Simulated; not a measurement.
# Is this Rb2Hg structure a true minimum?

It was reached by relaxing an invented guess, and it needn't be the stable form of this composition.

Theory: DFT PBE, scalar-relativistic, plane waves, PAW. Settings: cutoff 420 eV, Γ-centred mesh 8×8×10 on the computed 3-atom cell, Gaussian smearing of 0.10 eV; no spin polarisation.

The cell below (3 atoms, space group P4/mmm (No. 123)) is relaxed within its symmetry.

```
Rb Hg
1.0
     6.39899    0.00000    0.00000
     0.00000    6.39899    0.00000
     0.00000    0.00000    4.43245
Rb Hg
2 1
Cartesian
  0.0000 3.1995 2.2162
  3.1995 0.0000 2.2162
  0.0000 0.0000 0.0000
```

For the test a repeat of it with 6 atoms (edges 4.43, 6.40, 12.80 Å) was strained at random (σ = 1.5 % a component), the atoms were moved at random (σ = 0.05 Å), and all was relaxed again on a coarse 6×4×2 mesh (in the run’s order of axes) with 0.20 eV smearing, with no symmetry imposed.

Spin–orbit coupling, which can matter for Hg, is left out.

Question: Is the structure stable against such a distortion?

Answer: It returns, within 1 meV/atom of the unmoved cell on that mesh and with the same symmetry when read at 0.1 Å (P1 at 0.01 Å, so small strains and shifts remain). So it is stable against the distortions that fit this cell and that this random move excites. Modes that don't fit the cell aren't tested.

Wall times, where recorded: PBE single point (6 atoms), 26 s; PBE cell relaxation (2 runs, 3 to 6 atoms), 58 s to 3.1 min each. They ran on one thread of Intel Xeon Platinum 8259CL (Skylake/Cascade Lake). Launch command: `dft run input.yaml --threads 1 --pin off --max-ram 3072MiB --backend cpu --events-out ev --progress --plain --runs-dir out`. This isn't a like-for-like benchmark. The hosts were shared, and the program was a development build.
